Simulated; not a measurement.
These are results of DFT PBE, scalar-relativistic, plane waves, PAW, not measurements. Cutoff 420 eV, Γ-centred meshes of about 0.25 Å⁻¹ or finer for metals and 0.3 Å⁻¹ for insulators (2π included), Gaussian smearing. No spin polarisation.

These are static total energies at zero pressure.

Two forms of Cd₃Te₅ were relaxed alike.

A. Space group P-43m (No. 215), cubic, a = 6.796 Å. Cd is surrounded by 4 Te at 2.88 Å; Te on a site of symmetry -43m has 4 Te at 3.14 Å; around Te on a site of symmetry 3m lie 3 Cd at 2.88 Å and 1 Te at 3.14 Å.

B. Space group R-3m (No. 166), trigonal, a = 4.382 Å, c = 42.985 Å. Cd on a site of symmetry -3m is surrounded by 6 Te at 3.08 Å; around Cd on a site of symmetry 3m lie 6 Te at 3.04–3.12 Å; around Te on a site of symmetry 3m lie 6 Cd at 3.04–3.08 Å; Te on a second site of symmetry 3m is surrounded by 3 Cd at 3.12 Å and 3 Te at 3.16 Å; around Te on a site of symmetry -3m lie 6 Te at 3.16 Å.

Question: Which would you expect to be lower, and how large is the difference?

Answer: B is lower, by 36 meV/atom. A has Cd and Te ordered on diamond sites, space group P-43m (No. 215), 39.2 Å³/atom and no gap on its mesh; B has space group R-3m (No. 166), 29.8 Å³/atom and no gap. Counting Te atoms around Cd (those within 1.25 times the shortest such distance or 1.15 times the sum of covalent radii, 1.27 where that leaves under three), A has Cd 4 and B has Cd 6. The denser one is the lower, and pressure would at first widen the difference. Both come from trial cells of a structure search, whose lowest cell (Pm-3m, 29.8 Å³/atom) lies 40 meV/atom below the lower of the two.

These runs have no spin–orbit coupling, which can matter for Te. Cells relaxed within their symmetry can be saddle points. Some structure types and database cells were kept out of the candidates from the start, so a known form may be missing.

Time and hardware: 3 of the runs behind this (PBE cell relaxation; inputs of 8 atoms) took 2.2 to 4.4 min of wall time each, on 1 to 4 threads of Arm Neoverse V2. Launch command of the longest: `dft run input.yaml --threads 1 --pin off --max-ram 2560MiB --backend cpu --events-out ev --progress --plain --runs-dir out`. The hosts were shared with other jobs. The program was a development build.
